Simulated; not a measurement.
# Mg started on a Ca site in rocksalt CaS, 64 atoms, charge 0

All numbers come from an electronic-structure code (PAW, plane waves, no spin–orbit coupling) at the single k point (¼, ¼, ¼) without its symmetry partners. The atoms were relaxed with PBEsol in a fixed cell; other functionals are single points on those atoms unless said otherwise. The valence top and gap of the host come from its small cell on a dense mesh, with the band extrema sought between the mesh points, lined up by the mean potential, PBEsol gap 2.16 eV.

Relaxed structure:

```yaml
crystal:
  lattice:
    - [11.26644, 0.00000, 0.00000]
    - [0.00000, 11.26644, 0.00000]
    - [0.00000, 0.00000, 11.26644]
  atoms:
    - { symbol: S, position: [0.24983, 0.00020, 0.99986] }
    - { symbol: S, position: [0.25038, 0.00020, 0.49985] }
    - { symbol: S, position: [0.25040, 0.50021, 0.99987] }
    - { symbol: S, position: [0.25722, 0.50019, 0.49987] }
    - { symbol: S, position: [0.74955, 0.00021, 0.99986] }
    - { symbol: S, position: [0.74899, 0.00022, 0.49986] }
    - { symbol: S, position: [0.74901, 0.50022, 0.99988] }
    - { symbol: S, position: [0.74215, 0.50020, 0.49988] }
    - { symbol: S, position: [0.99968, 0.25034, 0.99985] }
    - { symbol: S, position: [0.99969, 0.25090, 0.49985] }
    - { symbol: S, position: [0.99971, 0.75006, 0.99986] }
    - { symbol: S, position: [0.99970, 0.74949, 0.49987] }
    - { symbol: S, position: [0.49969, 0.25091, 0.99987] }
    - { symbol: S, position: [0.49968, 0.25773, 0.49988] }
    - { symbol: S, position: [0.49971, 0.74952, 0.99986] }
    - { symbol: S, position: [0.49969, 0.74270, 0.49988] }
    - { symbol: S, position: [0.99967, 0.00019, 0.25000] }
    - { symbol: S, position: [0.99969, 0.00020, 0.74971] }
    - { symbol: S, position: [0.99969, 0.50019, 0.25057] }
    - { symbol: S, position: [0.99972, 0.50021, 0.74916] }
    - { symbol: S, position: [0.49967, 0.00021, 0.25057] }
    - { symbol: S, position: [0.49969, 0.00021, 0.74916] }
    - { symbol: S, position: [0.49968, 0.50020, 0.25737] }
    - { symbol: S, position: [0.49971, 0.50021, 0.74236] }
    - { symbol: S, position: [0.24963, 0.25013, 0.24981] }
    - { symbol: S, position: [0.24963, 0.25015, 0.74991] }
    - { symbol: S, position: [0.24964, 0.75023, 0.24981] }
    - { symbol: S, position: [0.24966, 0.75025, 0.74991] }
    - { symbol: S, position: [0.74972, 0.25017, 0.24981] }
    - { symbol: S, position: [0.74974, 0.25017, 0.74991] }
    - { symbol: S, position: [0.74974, 0.75025, 0.24983] }
    - { symbol: S, position: [0.74975, 0.75026, 0.74991] }
    - { symbol: Ca, position: [0.99968, 0.00019, 0.99986] }
    - { symbol: Ca, position: [0.99968, 0.00019, 0.49985] }
    - { symbol: Ca, position: [0.99969, 0.50019, 0.99986] }
    - { symbol: Ca, position: [0.99974, 0.50021, 0.49987] }
    - { symbol: Ca, position: [0.49970, 0.00021, 0.99987] }
    - { symbol: Ca, position: [0.49968, 0.00019, 0.49985] }
    - { symbol: Ca, position: [0.49971, 0.50021, 0.99988] }
    - { symbol: Ca, position: [0.24976, 0.25027, 0.99986] }
    - { symbol: Ca, position: [0.25091, 0.25141, 0.49985] }
    - { symbol: Ca, position: [0.24979, 0.75013, 0.99987] }
    - { symbol: Ca, position: [0.25092, 0.74897, 0.49987] }
    - { symbol: Ca, position: [0.74960, 0.25029, 0.99987] }
    - { symbol: Ca, position: [0.74847, 0.25144, 0.49986] }
    - { symbol: Ca, position: [0.74962, 0.75013, 0.99986] }
    - { symbol: Ca, position: [0.74848, 0.74897, 0.49988] }
    - { symbol: Ca, position: [0.24975, 0.00018, 0.24993] }
    - { symbol: Ca, position: [0.24976, 0.00020, 0.74978] }
    - { symbol: Ca, position: [0.25092, 0.50018, 0.25107] }
    - { symbol: Ca, position: [0.25094, 0.50020, 0.74866] }
    - { symbol: Ca, position: [0.74959, 0.00021, 0.24993] }
    - { symbol: Ca, position: [0.74961, 0.00021, 0.74978] }
    - { symbol: Ca, position: [0.74847, 0.50019, 0.25110] }
    - { symbol: Ca, position: [0.74850, 0.50022, 0.74866] }
    - { symbol: Ca, position: [0.99968, 0.25027, 0.24992] }
    - { symbol: Ca, position: [0.99967, 0.25028, 0.74977] }
    - { symbol: Ca, position: [0.99969, 0.75010, 0.24994] }
    - { symbol: Ca, position: [0.99970, 0.75012, 0.74979] }
    - { symbol: Ca, position: [0.49967, 0.25143, 0.25109] }
    - { symbol: Ca, position: [0.49969, 0.25141, 0.74865] }
    - { symbol: Ca, position: [0.49970, 0.74897, 0.25109] }
    - { symbol: Ca, position: [0.49972, 0.74900, 0.74865] }
    - { symbol: Mg, position: [0.49971, 0.50019, 0.49994] }
```

Chemical potentials μ are those of reference phases of the elements at zero temperature by the same functional (the usual solids, diamond for C, grey Sn, and the molecules H2, N2, O2, F2, Cl2, Br2 and S8).

```csv
functional,E(defect) − E(host) − Σ nμ + q·E_VBM (eV),monopole (eV),alignment (eV),formation energy at E_F = VBM (eV),moment (μB),"wall time, shared host"
PBEsol,1.77,0.00,0.00,1.77,0 (no spin),4.2 s on NVIDIA GB200 (relaxation)
```

All elements are taken at their own reference at once; growth conditions shift these energies, within the limits that competing phases set.

One k point and a cell of this size can leave errors of several tenths of an eV in such numbers.
